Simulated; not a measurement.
Theory: DFT PBE, scalar-relativistic, plane waves, PAW. Settings: cutoff 420 eV, Γ-centred meshes spaced at most about 0.3 Å⁻¹ (2π included), Gaussian smearing. No spin polarisation.

All energies are static (0 K, no zero-point motion).

Problem. Order these relaxed structures of BeSn2S3 by energy, lowest first, with the energy over the lowest of them.
A.

```
CELL_PARAMETERS angstrom
5.15714 0.00000 0.00000
0.00000 3.59717 0.00000
-0.84598 0.00000 8.58700
ATOMIC_POSITIONS crystal
Be 0.42938 0.50000 0.15521
Sn 0.47980 0.50000 0.57451
Sn 0.96889 0.00000 0.94364
S 0.33358 0.50000 0.91760
S 0.44716 0.00000 0.26677
S 0.84119 0.00000 0.64227
```

B.

```
CELL_PARAMETERS angstrom
9.04977 -1.82476 0.00000
9.04977 1.82476 0.00000
-1.25066 0.00000 4.95518
ATOMIC_POSITIONS crystal
Be 0.54043 0.54043 0.45629
Sn 0.23612 0.23612 0.43737
Sn 0.92606 0.92606 0.95520
S 0.42497 0.42497 0.32399
S 0.09421 0.09421 0.51782
S 0.77644 0.77644 0.80933
```

Solution. B (0 meV/atom), A (45 meV/atom). Forms: B Cm; A Pm. Counting S atoms around Be and Sn (those within 1.25 times the shortest such distance or 1.15 times the sum of covalent radii, 1.27 where that leaves under three; a plus sign parts nearer from farther groups; a slash parts the counts of unlike sites): B has Be 3, Sn 3; A has Be 3, Sn 3/2+3. Origin: A, invented; B, invented, then shaken at random and relaxed again.

Weakly bound directions are ill-defined at this level, which has no dispersion term (Cm, Pm), and this can change margins and order among such cells. Cells relaxed within their symmetry can be saddle points. Some types were kept out of the candidates beforehand, so the set may lack a known form.
